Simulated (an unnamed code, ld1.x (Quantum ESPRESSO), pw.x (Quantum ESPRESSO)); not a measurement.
Equation-of-state test of one RRKJ potential (Mo (Z = 42))

ld1.x (Quantum ESPRESSO) 7.5 input, shortened:

```
&input
   title='Mo', zed=42., rel=1, dft='PW', iswitch=3,
   config='[Kr] 4d5 5s1 5p0'
 /
 &inputp
   pseudotype=2, tm=.false., rho0=0.01, lloc=0,
   nlcc=.false.
 /
3
5P  2  1   0.00   0.00  2.75  2.75  0.0
4D  3  2   5.00   0.00  2.30  2.30  0.0
5S  1  0   1.00   0.00  2.70  2.70  0.0
 &test
   configts(1)='4d5 5s1 5p0'
 /
```

Crystal test: bcc Mo in pw.x 7.5, no spin, 15³ k-points, Fermi–Dirac smearing 0.01 Ry, cutoffs 45/180 Ry. The reference is all-electron LAPW (unnamed code) with the same functional, mesh and smearing; V0 and B0 come from Birch–Murnaghan fits to the pressures at five volumes. Errors are pseudo minus all-electron; Δ is the rms difference of the E(V) curves that follow from these fits, minima aligned, over ±6 % about the mean V0. Mesh and smearing are coarse, so the numbers serve the comparison and aren't converged zero-temperature values; the lattice is a test structure that the element need not adopt.

| V (Å³/atom) | P all-electron (GPa) | P pseudo (GPa) |
| --- | --- | --- |
| 14.314 | 16.92 | 28.01 |
| 14.690 | 8.05 | 18.16 |
| 15.067 | 0.24 | 9.48 |
| 15.444 | -6.63 | 1.82 |
| 15.820 | -12.67 | -4.92 |

All-electron: a0 = 3.113 Å (V0 = 15.08 Å³/atom), B0 = 291.6 GPa.

Pseudopotential: mean pressure error (GPa): +9.33; a0 (Å): 3.144; a0 error (%): +1.01; B0 error (%): -1.7; Δ (meV/atom): 29.3. The largest radius (2.75 bohr) exceeds half the bond length (2.55 bohr), so the spheres overlap, which is one possible source of error among others. This is a poor potential for the solid.

Question: At the middle volume, how do free energy and pressure move when the wave cutoff is lowered (ecutrho kept at four times it)?

Answer:

| cutoff (Ry) | shift of F (meV/atom) | shift of P (GPa) |
| --- | --- | --- |
| 20 | +1853.5 | -89.37 |
| 27 | +106.9 | -10.49 |
| 36 | +2.3 | +0.03 |

The run at the middle volume (120 k-points, 8 iterations) took about 4.5 s on one core of a shared host (Intel(R) Xeon(R) 6975P-C, 96 threads, 186 GiB, load 14).
